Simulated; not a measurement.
Input and command of a calculation (plane waves; scalar-relativistic PAW potentials unless the input names others):

```yaml
crystal:
  lattice:
    - [-1.9463071796, 1.9463071796, 2.2277571585]
    - [1.9463071796, -1.9463071796, 2.2277571585]
    - [1.9463071796, 1.9463071796, -2.2277571585]
  atoms:
    - { symbol: B, position: [0.3296160457, 0.3296160457, 0.0] }
    - { symbol: B, position: [0.6703839543, 0.6703839543, 0.0] }
    - { symbol: B, position: [0.5, 0.0, 0.5] }
    - { symbol: B, position: [0.0, 0.5, 0.5] }
    - { symbol: C, position: [0.0, 0.0, 0.0] }
basis:
  ecutwfc: 420
kpoints:
  mp_grid: { grid: [1, 1, 1] }
hamiltonian:
  xc: pbe
scf:
  occupations: { method: gaussian, width: 0.1 }
  max_iter: 80
output:
  forces: true
  eigenvalues: true
  stress: true
relax:
  adjacent_minimum: "off"
  f_tol: 0.01
  max_steps: 80
  cell: { stress_tol: 0.05 }
```

```bash
dft run input.yaml --threads 1 --pin off --max-ram 2560MiB --backend cpu --events-out ev --progress --plain --runs-dir out
```

Abridged log:
```
Basis set: ecut = 420 eV, 635 PW (Γ), exchange–correlation on 48×48×48 points (8 copies of the dense FFT grid, shifted against one another)
Bands: 13, of which v1, the nominal top of the filled ones, is band 8 counted from 1 (7 counted from 0)
Symmetry: 16 space group operations
k-points: 1
SCF iter   1: F=—  HF=-856.656367 eV  |F-HF|=—  |Δ(HF+E_count)|=         —  Δρ=4.81e-2  dr2=7.57e-1  ethr=1.77e-3  ⟨swp⟩=6.0  Hψ=66  notcnv=0
SCF iter   2: F=—  HF=-856.526882 eV  |F-HF|=—  |Δ(HF+E_count)|=   1.29e-1  Δρ=1.75e-2  dr2=7.65e-2  ethr=1.77e-3  ⟨swp⟩=2.0  Hψ=32  notcnv=0  defer=1
SCF iter   3: F=—  HF=-856.569915 eV  |F-HF|=—  |Δ(HF+E_count)|=   4.30e-2  Δρ=6.15e-3  dr2=9.15e-3  ethr=4.78e-4  ⟨swp⟩=2.0  Hψ=24  notcnv=0  defer=1
SCF iter   4: F=—  HF=-856.578625 eV  |F-HF|=—  |Δ(HF+E_count)|=   8.71e-3  Δρ=1.12e-3  dr2=2.00e-4  ethr=5.72e-5  ⟨swp⟩=2.0  Hψ=22  notcnv=0  defer=1
SCF iter   5: F=—  HF=-856.578987 eV  |F-HF|=—  |Δ(HF+E_count)|=   3.62e-4  Δρ=1.05e-4  dr2=2.10e-6  ethr=1.25e-6  ⟨swp⟩=2.0  Hψ=20  notcnv=0  defer=1
SCF iter   6: F=—  HF=-856.578980 eV  |F-HF|=—  |Δ(HF+E_count)|=   6.87e-6  Δρ=3.58e-5  dr2=5.55e-7  ethr=6.25e-10  ⟨swp⟩=10.0  Hψ=68  notcnv=0
SCF iter   7: F=-856.578980 eV  HF=-856.578980 eV  |F-HF|=7.59e-9  |Δ(HF+E_count)|=   1.32e-7  Δρ=5.99e-6  dr2=5.50e-9  ethr=6.25e-10  ⟨swp⟩=3.0  Hψ=57  notcnv=0
SCF 1 converged in 7 iterations: F = -856.578980 eV  dr2 = 5.50e-9
relax step   1: F+E_penalty+E_count = -856.57898006 eV  Δ(F+E_penalty+E_count) = +0.000e0 eV  max|allowed force component| = 5.015e0 eV/Å  Δτ_max = 0.0000 Å  P = +7.298 GPa  Ω = 33.756 Å³  (7 SCF iters, dr2 threshold 1.00e-7 eV, accepted)
Crystal: 5 atoms, lattice volume = 34.881 Å³
Basis set: ecut = 420 eV, 651 PW (Γ), exchange–correlation on 48×48×48 points (8 copies of the dense FFT grid, shifted against one another)
Initial density: handed on by an earlier stage of this run
Initial wavefunctions: those handed on with the density
SCF iter   1: F=—  HF=-856.884814 eV  |F-HF|=—  |Δ(HF+E_count)|=         —  Δρ=2.04e-2  dr2=1.54e-1  ethr=9.34e-4  ⟨swp⟩=1.0  Hψ=86  notcnv=0
   ...
SCF iter   6: F=-856.885160 eV  HF=-856.885160 eV  |F-HF|=2.27e-13  |Δ(HF+E_count)|=  1.59e-12  Δρ=3.12e-8  dr2=3.79e-13  ethr=1.00e-12  ⟨swp⟩=1.0  Hψ=30  notcnv=0
SCF 8 converged in 6 iterations: F = -856.885160 eV  dr2 = 3.79e-13
relax step   8: F+E_penalty+E_count = -856.88516024 eV  Δ(F+E_penalty+E_count) = +1.508e-5 eV  max|allowed force component| = 1.346e-5 eV/Å  Δτ_max = 0.0000 Å  P = +0.000 GPa  Ω = 34.766 Å³  energy of the carried Pulay correction = -4.748e-5 eV  (6 SCF iters, dr2 threshold 1.46e-8 eV, accepted)
SCF iter   1: F=—  HF=-856.885175 eV  |F-HF|=—  |Δ(HF+E_count)|=         —  Δρ=3.62e-7  dr2=2.15e-11  ethr=4.78e-8  ⟨swp⟩=3.0  Hψ=112  notcnv=0
SCF iter   2: F=—  HF=-856.885160 eV  |F-HF|=—  |Δ(HF+E_count)|=   1.47e-5  Δρ=1.97e-7  dr2=9.05e-12  ethr=1.00e-12  ⟨swp⟩=3.0  Hψ=29  notcnv=0
SCF iter   3: F=-856.885160 eV  HF=-856.885160 eV  |F-HF|=3.64e-12  |Δ(HF+E_count)|=  3.75e-12  Δρ=1.23e-7  dr2=2.72e-12  ethr=1.00e-12  ⟨swp⟩=1.0  Hψ=13  notcnv=0
SCF iter   4: F=-856.885160 eV  HF=-856.885160 eV  |F-HF|=1.71e-12  |Δ(HF+E_count)|=  1.93e-12  Δρ=8.26e-8  dr2=1.12e-12  ethr=1.00e-12  ⟨swp⟩=1.0  Hψ=13  notcnv=0
SCF iter   5: F=-856.885160 eV  HF=-856.885160 eV  |F-HF|=6.82e-13  |Δ(HF+E_count)|=  1.25e-12  Δρ=5.18e-8  dr2=4.32e-13  ethr=1.00e-12  ⟨swp⟩=1.0  Hψ=13  notcnv=0
SCF iter   6: F=-856.885160 eV  HF=-856.885160 eV  |F-HF|=4.55e-13  |Δ(HF+E_count)|=  4.55e-13  Δρ=3.30e-8  dr2=1.77e-13  ethr=1.00e-12  ⟨swp⟩=1.0  Hψ=13  notcnv=0
SCF iter   7: F=-856.885160 eV  HF=-856.885160 eV  |F-HF|=3.41e-13  |Δ(HF+E_count)|=  1.14e-13  Δρ=1.56e-8  dr2=4.02e-14  ethr=1.00e-12  ⟨swp⟩=1.0  Hψ=30  notcnv=0
SCF 9 converged in 7 iterations: F = -856.885160 eV  dr2 = 4.02e-14
SCF converged after 7 iterations
Free energy (F): -856.885160 eV
Harris-Foulkes:  -856.885160 eV  (|F-HF|=3.41e-13)
Internal energy: -856.885160 eV  (E = F + TS)
E sigma→0 (E₀):  -856.885160 eV
Fermi energy:    9.778080 eV
--- Forces (eV/Å), atoms counted from 1 ---
  atom   1  B      0.00000000     0.00000000    -0.00001422
  atom   2  B      0.00000000     0.00000000     0.00001422
  atom   3  B      0.00000000     0.00000000     0.00000000
  atom   4  B      0.00000000     0.00000000     0.00000000
  atom   5  C      0.00000000     0.00000000     0.00000000
--- Stress (GPa, compression-positive) ---
        0.001294       0.000000       0.000000
        0.000000       0.001294       0.000000
        0.000000       0.000000       0.001103
  P = ⅓ Tr σ = 0.0012 GPa (0.012 kbar)
--- Relaxed structure (7 steps of the walk, 7 accepted, 2 SCFs on fresh bases) ---
  F+E_penalty+E_count = -856.88516024 eV   max|allowed force component| = 1.422e-5 eV/Å   (the final SCF, on the basis selected at the relaxed cell)
  cell:  # Å, volume = 34.7657 Å³
    - [-1.97504688, 1.97504688, 2.22810954]
    - [1.97504688, -1.97504688, 2.22810954]
    - [1.97504688, 1.97504688, -2.22810954]
  atoms:
    - { symbol: B, position: [0.34064926, 0.34064926, 0.0] }
    - { symbol: B, position: [0.65935073, 0.65935073, 0.0] }
    - { symbol: B, position: [0.50000000, 0.0, 0.50000000] }
    - { symbol: B, position: [0.0, 0.50000000, 0.50000000] }
    - { symbol: C, position: [0.0, 0.0, 0.0] }
```

Q: Find the fault.

A: The fault is one k-point for a small cell (kpoints.mp_grid.grid: [14, 14, 14] → [1, 1, 1], the first being the value of the sound run). Setting it back cures it. The run converged all the same, with an energy at zero smearing 2.3 eV/atom above the reference's, a relaxed volume of 6.95 Å³/atom, pressure 0.00 GPa, largest force 0.000 eV/Å, gap on the mesh 2.48 eV, so convergence alone doesn't show that an input is right. A reference run from the same start on usual settings converged, and the end of its own relaxation has a relaxed volume of 6.78 Å³/atom, pressure 0.00 GPa, largest force 0.001 eV/Å, no gap on the mesh.

Time: 2.8 s on 1 thread of Arm Neoverse V2, on a shared host, peak memory 0.24 GiB.